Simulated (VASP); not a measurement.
Here is a VASP 6.6.1 calculation.

Contents of INCAR:

```
SYSTEM = CO2
  PREC = Accurate
  ENCUT = 400
  EDIFF = 1E-6
  ISMEAR = 0
  SIGMA = 0.01
  LREAL = .False.
  LASPH = .True.
  NELM = 80
  ALGO = Normal
  ISIF = 2
  LWAVE = .False.
  LCHARG = .False.
  GGA = RP
  ISYM = 0
```

File KPOINTS:

```
regular mesh
0
Gamma
  1 1 1
  0 0 0
```

Contents of POSCAR:

```
CO2                                     
1.0
   12.1554342666      0.0000000000      0.0000000000
    0.0000000000     12.6554342666      0.0000000000
    0.0000000000      0.0000000000     13.1554342666
  O               C             
     2     1
Selective dynamics
Direct
     0.4862752546000024    0.5649009669999998    0.4370815808999993   F   F   F
     0.5145190010528863    0.4394693769791599    0.5665609947385249   T   T   T
     0.5003978090328378    0.5021838403526742    0.5018258090849687   T   T   T
```

Potentials or basis: VASP PAW PBE potentials, release 64 (O, C).

Launch:

```bash
$ cat potpaw_PBE.64/O/POTCAR potpaw_PBE.64/C/POTCAR > POTCAR
$ mpirun -np 4 vasp_gam > vasp.out
```

Question: What does it give for the gap between the frontier levels?

Answer: 7.92 eV.

Question: What does it give for the largest force?

Answer: 0.436 eV/Å.

Forces in eV/Å, atoms in the order of the input:
```
O   -0.062  0.288 -0.308
O    0.064 -0.295  0.315
C   -0.002  0.007 -0.007
```

Caveat: the standard files for N, O and F lose accuracy on very short bonds; the PAW data sets were made with another functional, which shifts forces and pressure a little.

Timing: the RPBE single point behind this (3 atoms in its input) needed 18 s of wall time on 4 MPI ranks of AMD EPYC 9R45 (Zen 5). The host was shared, so the time is rough.
